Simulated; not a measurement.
The elements of this relaxed trial crystal are hidden behind letters.

```
lattice vectors (Å)
   4.3627    0.0000    0.0000
   0.1068    4.5196    0.0000
   1.5569    1.1376    9.2675
fractional positions
X 0.2386 0.8753 0.6142
X 0.4459 0.7071 0.0865
X 0.8434 0.1237 0.3039
Z 0.6564 0.2827 0.7973
Q 0.5888 0.7718 0.8274
Q 0.3293 0.9497 0.3592
Q 0.5627 0.2152 0.0368
Q 0.7524 0.0944 0.5545
Q 0.1772 0.3355 0.7249
Q 0.9053 0.6446 0.1952
```

These are results of DFT PBE, scalar-relativistic, plane waves, PAW, not measurements. Settings of the last relaxation (10-atom cell): 420 eV, 6×6×4 k points, Gaussian smearing of 0.02 eV, no spin polarisation.

- Space group: P1 (No. 1)
- Conventional cell: a = 4.363 Å, b = 4.521 Å, c = 9.466 Å, α = 82.9°, β = 80.5°, γ = 88.6°
- Volume per atom: 18.27 Å³
- Density: 5.47 g/cm³
- Formation energy: −3.345 eV/atom
- Gap on the 6×6×4 mesh of the 10-atom cell: 3.40 eV

Energies are uncorrected and count from the elements' standard states at the same level.

Task: X is a lanthanide, Z is a d-block element of period 5 and Q is a p-block element of period 2. Which elements are they?

Result: X = La, Z = Y, Q = O, so the formula is La3YO6. Density times volume gives a mean mass of 5.47 × 18.27/1.6605 = 60.2 u per atom, and this set has 60.2 u. La on its first site has 5 O at 2.36–2.54 Å, 1 O at 2.72 Å, 1 O at 3.21 Å, 4 Y at 3.42–3.79 Å and 2 La at 3.69 Å; Y has 5 O at 2.22–2.31 Å, 1 O at 2.52 Å and 6 La at 3.42–3.79 Å; O on its first site has 2 Y at 2.27–2.31 Å, 1 La at 2.41 Å, 1 La at 2.72 Å and 1 O at 2.80 Å; 7 more sites not described. Other sets within the hints have nearly the same mass, so mass alone doesn't settle it; this one was computed.

Kohn–Sham gaps at this level usually fall short of measured ones. A later test with randomly moved atoms came back to the same energy, though modes that don't fit the test's cell weren't probed.

Wall times with 10 atoms in the input, where recorded: PBE single point, 18 s; PBE cell relaxation (2 runs), 5.8 to 16 min each. They ran on 4 threads of Intel Xeon at 2.5 GHz (Skylake/Cascade Lake). Launch command: `dft run input.yaml --threads 4 --pin off --max-ram 8192MiB --backend cpu --events-out ev --progress --plain --runs-dir out`. Each time covers all that its run computed. The hosts were shared with other jobs. The program was a development build.
